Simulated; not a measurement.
The cell is NaGaTe₂, ordered on the zincblende lattice (I-42d) with 8 atoms a cell; cell and atoms were relaxed with r2SCAN. Space group I-42d (No. 122), tetragonal; a = 7.146 Å, c = 10.613 Å in the conventional setting, 33.87 Å³ an atom. Na is surrounded by 4 Te at 3.12 Å; Te is surrounded by 2 Ga at 2.62 Å and 2 Na at 3.12 Å; Ga is surrounded by 4 Te at 2.62 Å.

```cif
data_structure
_symmetry_space_group_name_H-M 'I-42d'
_symmetry_Int_Tables_number 122
_cell_length_a 7.1462
_cell_length_b 7.1462
_cell_length_c 10.6130
_cell_angle_alpha 90.000
_cell_angle_beta 90.000
_cell_angle_gamma 90.000
_cell_volume 541.99
loop_
_atom_site_label
_atom_site_type_symbol
_atom_site_symmetry_multiplicity
_atom_site_Wyckoff_symbol
_atom_site_fract_x
_atom_site_fract_y
_atom_site_fract_z
_atom_site_occupancy
Na1 Na 4 a 0.00000 0.00000 0.00000 1
Te1 Te 8 d 0.30528 0.25000 0.12500 1
Ga1 Ga 4 b 0.50000 0.50000 0.00000 1
```

The questions ask for values computed with a plane-wave code on this geometry. The calculation is non-magnetic, and the structure need not be a phase that has been made.

Given (6×6×6 mesh): r2SCAN gives a direct gap of 1.98 eV at Γ.

**Question.** How does the gap change from r2SCAN to PBE+SOC (6×6×6)?

**Answer.** PBE+SOC gives a direct gap of 1.32 eV at Γ. Spin-orbit coupling itself accounts for -0.17 eV. The gap differs by -0.66 eV from r2SCAN's.

**Question.** What does PBE0 give for the gap (4×4×4 mesh)?

**Answer.** With PBE0 the gap is 2.92 eV and direct, at Γ. The gap differs by +0.94 eV from r2SCAN's.

**Question.** Order these levels by the gap that they give, smallest first.
A. PBE
B. PBE0
C. HSE06
D. r2SCAN

**Answer.** A (1.49 eV), D (1.98 eV), C (2.30 eV), B (2.92 eV).

**Question.** What do these levels agree on?

**Answer.** r2SCAN covers 60 % of the step from PBE to HSE06. For gaps to 0.1 eV, spin-orbit coupling (up to 0.17 eV here) has to be included. All these functionals give a gap of the same kind, direct.

Only the levels marked +SOC include spin-orbit coupling.

Cost: 7 timed runs behind this (inputs of 8 atoms) took 19 s to 4.2 min of wall time each (median 2 min), on 2 threads of AMD EPYC 7R13 (Zen 3), plus one NVIDIA H100 GPU for 3 of the runs. Among them: r2SCAN single point, 47 s on 2 threads; PBE band structure, 50 s on 2 threads; r2SCAN relaxation, 2 min on 2 threads; PBE0 single point, 2.7 min on one NVIDIA H100 GPU, with 2 threads; PBE relaxation, 3.4 min on 2 threads; HSE06 single point, 4.2 min on one NVIDIA H100 GPU, with 2 threads. Each time covers all that its run computed. The hosts were shared, and the program was a development build.
